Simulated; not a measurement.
**Ti, fcc: geometry optimisation**

All numbers below come from DFT, BLYP, plane waves (420 eV) with PAW, scalar-relativistic. (PAW data from PBE, frozen cores regenerated.)

k-point mesh 13×13×13, Fermi-Dirac smearing 0.1 eV, no spin polarisation. Cell and atoms relax.

Starting structure:

```
Ti
1.0
     0.00000    2.06683    2.06683
     2.06683    0.00000    2.06683
     2.06683    2.06683    0.00000
Ti
1
Direct
  0.00000 0.00000 0.00000
```

**Question.** What cell does the relaxation end in?

**Answer.** Fm-3m with a = 4.147 Å; 17.82 Å³ per atom against 17.66 at the start (0.9 %).

**Question.** How much energy does the relaxation gain?

**Answer.** 0.5 meV per atom.

Path of the relaxation (the plane waves are chosen anew near the end, which can shift the energy a little):

```
step  E − E(final) (meV/atom)  V (Å³/atom)  P (GPa)  max force (eV/Å)
   0                     0.48       17.658     0.95             0.000
   1                     0.48       17.979    -0.87             0.000
   2                     0.02       17.824    -0.01             0.000
   3                     0.00       17.824    -0.01             0.000
```

The BLYP relaxation behind this needed 1.1 s of wall time on 2 threads of Intel Xeon 6975P-C (Granite Rapids). The host was shared, so the time is rough. The program was a development build.
